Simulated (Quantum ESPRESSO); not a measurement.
Input of a Quantum ESPRESSO 7.5 run:

pw.in

```
&CONTROL
  calculation = 'scf'
  prefix = 'pwscf'
  outdir = './tmp'
  pseudo_dir = './pseudo'
  tprnfor = .true.
  tstress = .true.
  disk_io = 'nowf'
/
&SYSTEM
  ibrav = 0
  nat = 2
  ntyp = 2
  ecutwfc = 70
  nbnd = 14
  occupations = 'smearing'
  smearing = 'fd'
  degauss = 0.00367493
/
&ELECTRONS
  conv_thr = 4d-10
  electron_maxstep = 120
  mixing_beta = 0.5
/
ATOMIC_SPECIES
Mg    24.3050 Mg_ONCV_PBE-1.2.upf
Se    78.9710 Se_ONCV_PBE-1.2.upf
CELL_PARAMETERS angstrom
   4.4902595100    0.0000000000    0.0000000000
  -2.2451297500    3.8886788000    0.0000000000
   0.0000000000    0.0000000000    2.7588116000
ATOMIC_POSITIONS crystal
Mg     0.0000000000    0.0000000000    0.0000000000
Se     0.6666666700    0.3333333300    0.5000000000
K_POINTS automatic
4 4 6 0 0 0
```

Potentials or basis: SG15 PBE 1.2.

Launch:

```sh
$ OMP_NUM_THREADS=1 mpirun -n 2 pw.x -nk 2 -in pw.in > pw.out
```

Problem. Predict the pressure.

Solution. 4.4 GPa.

Problem. What does it give for the band gap on the k mesh?

Solution. None (metal or under the smearing width).

Stress tensor (GPa, compression positive):
```
-6.59  0.00  0.00
 0.00 -6.59  0.00
 0.00  0.00 26.51
```

Caveat: the k mesh is coarse (spacing up to 0.40 Å⁻¹), so the values aren't converged.

The PBE single point behind this (2 atoms in its input) took 7 s (wall time) on 2 MPI ranks of Intel Xeon Platinum 8259CL (Skylake/Cascade Lake). The host was shared, so the time is rough.
